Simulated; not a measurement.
A free-standing honeycomb monolayer of PbS, relaxed with r2SCAN. The sheet's in-plane cell has a = 3.898 Å, b = 3.898 Å (γ = 120.0°), and its outermost atoms lie 1.44 Å apart along the normal. Pb has 3 S at 2.67 Å; S has 3 Pb at 2.67 Å.

```xyz
2
Lattice="3.8977 0.0000 0.0000 -1.9489 3.3755 0.0000 0.0000 0.0000 26.6674" Properties=species:S:1:pos:R:3 pbc="T T F"
Pb    0.0000    2.2504    7.4804
S     1.9489    1.1252    8.9196
```
Periodic in the plane only; c spans the vacuum.

5 runs of a PAW code on this cell differ in the functional (and in the settings that go with it). Levels are in eV from each run's valence top; v1 is the last filled band, c1 the first empty one.

Run A, mean stress +0.7 N/m (compression positive):

| point | v2 | v1 | c1 | c2 |
| --- | --- | --- | --- | --- |
| Γ | -0.33 | -0.13 | 2.17 | 4.60 |
| M | -1.30 | -0.71 | 2.51 | 4.24 |
| K | -1.58 | -0.70 | 2.83 | 4.25 |

Run B, mean stress 0.0 N/m (compression positive):

| point | v2 | v1 | c1 | c2 |
| --- | --- | --- | --- | --- |
| Γ | -0.37 | -0.12 | 2.57 | 5.06 |
| M | -1.36 | -0.74 | 2.82 | 4.62 |
| K | -1.63 | -0.74 | 3.13 | 4.65 |

Run C, mean stress -1.1 N/m (compression positive):

| point | v2 | v1 | c1 | c2 |
| --- | --- | --- | --- | --- |
| Γ | -0.32 | -0.14 | 2.05 | 4.86 |
| M | -1.30 | -0.74 | 2.41 | 4.15 |
| K | -1.59 | -0.73 | 2.74 | 4.16 |

Run D, mean stress -0.5 N/m (compression positive):

| point | v2 | v1 | c1 | c2 |
| --- | --- | --- | --- | --- |
| Γ | -0.40 | -0.14 | 3.85 | 5.92 |
| M | -1.50 | -0.78 | 4.11 | 6.02 |
| K | -1.85 | -0.75 | 4.44 | 6.05 |

Run E, mean stress -0.1 N/m (compression positive):

| point | v2 | v1 | c1 | c2 |
| --- | --- | --- | --- | --- |
| Γ | -0.39 | -0.15 | 3.59 | 5.63 |
| M | -1.46 | -0.76 | 3.90 | 5.77 |
| K | -1.83 | -0.73 | 4.24 | 5.79 |

Problem. Match the runs to LDA, PBE, r2SCAN, PBE0, r2SCAN0.

Solution. A is PBE, B is r2SCAN, C is LDA, D is r2SCAN0, E is PBE0. In order of the gap: LDA 2.05, PBE 2.17, r2SCAN 2.57, PBE0 3.59, r2SCAN0 3.85 eV.

The calculation is spin-unpolarised, and the structure need not be a phase that has been made.

Spin-orbit coupling is left out; in compounds of Pb, Bi, Tl or Hg it can lower a gap by up to about 1 eV, split its edges or invert the bands.

The stress of a hybrid is loosely converged in these runs.

The meshes of the hybrids are coarse, so their gaps aren't converged to the digits shown.

Wall-clock times with 2 atoms in the input: LDA single point, 5.4 s on 2 threads; PBE band structure, 6.6 s on 2 threads; r2SCAN single point, 13 s on 2 threads; r2SCAN0 single point, 38 s on one NVIDIA H100 GPU, with 2 threads; r2SCAN relaxation, 48 s on one NVIDIA H100 GPU, with 2 threads; PBE relaxation, 48 s on one NVIDIA H100 GPU, with 2 threads; PBE0 single point, 58 s on one NVIDIA H100 GPU, with 2 threads. They ran on 2 threads of AMD EPYC 7R13 (Zen 3), plus one NVIDIA H100 GPU for 4 of the runs. Each time covers all that its run computed. The hosts were shared, and the program was a development build.
